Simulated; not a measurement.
ZrS2, CdCl2 type, relaxed with r2SCAN+rVV10 in a PAW code. It is trigonal, R-3m (No. 166); conventional cell a = 3.679 Å, c = 17.968 Å, 23.40 Å³ an atom. Zr has 6 S at 2.57 Å; S has 3 Zr at 2.57 Å.

The axes x, y and z are those of this cell:
```yaml
crystal:
  lattice:
    - [1.83946, 1.06201, 5.98935]
    - [-1.83946, 1.06201, 5.98935]
    - [0.00000, -2.12402, 5.98935]
  atoms:
    - { symbol: Zr, position: [0.00000, 0.00000, 0.00000] }
    - { symbol: S, position: [0.25323, 0.25323, 0.25323] }
    - { symbol: S, position: [0.74677, 0.74677, 0.74677] }
```

Unstrained: The PBE gap is indirect, 0.812 eV (Γ–S₀ (0.20 of the way from Γ) to F), below the direct gap of 1.577 eV at Γ. With r2SCAN the valence top lies at Γ–S₀ (0.18 of the way from Γ) and the conduction bottom at F, 1.110 eV higher; the smallest vertical gap, at Γ, is 1.894 eV. HSE06 gives an indirect gap of 1.587 eV, from Γ–S₀ (0.18 of the way from Γ) to F; the least direct gap is 2.474 eV at Γ. Meshes: PBE 8×8×8, r2SCAN 8×8×8, HSE06 6×6×6. Strains are changes of length per length. After each strain the atoms were relaxed again with r2SCAN+rVV10 within the symmetry that the strain leaves, so tilts or polar shifts that break it weren't tested; points keep the names that they have in the unstrained zone. Note: simulated data, non-magnetic, for a generated structure that need not be the stable one.

Q: For epitaxial +2.29 % in the xy plane, how far does the free direction move, and what happens to the gap?

A: The normal strain at zero normal stress is -1.48 %, 0.65 of the in-plane strain with the sign turned. r2SCAN: the gap goes from 1.110 to 1.163 eV (+0.053 eV); the edges go from Γ–S₀ (0.18) → F to Γ–S₀ (0.17) → F. HSE06: the gap goes from 1.587 to 1.652 eV (+0.065 eV); the edges go from Γ–S₀ (0.18) → F to Γ–S₀ (0.17) → F.

Q: Apply uniaxial +5.82 % along x, other directions held. How far does the gap move, against the unstrained cell?

A: r2SCAN: the gap goes from 1.110 to 1.222 eV (+0.112 eV); the edges go from Γ–S₀ (0.18) → F to Γ–S₀ (0.17) → F.

Where an edge lies off the special points, it is a point of the mesh or the k point where a search put PBE's edge or least direct gap, reused for the other functionals, whose own edges may lie a little apart.

Cost: 9 timed runs behind this (inputs of 3 atoms) took 3.7 s to 6.3 min of wall time each (median 19 s), on 2 to 4 threads of Arm Neoverse N1 or Arm Neoverse V1. For example: PBE band structure, 6.6 s on 2 threads; r2SCAN single point (3 runs), 3.7 to 12 s each on 2 to 4 threads; r2SCAN+rVV10 relaxation, 92 s on 2 threads; HSE06 single point (2 runs), 1.7 to 6.3 min each on 2 to 4 threads. Launch command of the longest: `dft run input.yaml --threads 2 --pin off --max-ram 2211MiB --backend cpu --events-out ev --progress --plain --runs-dir out`. The times give a sense of scale, and aren't a controlled comparison. The hosts were shared with other jobs. The program was a development build.
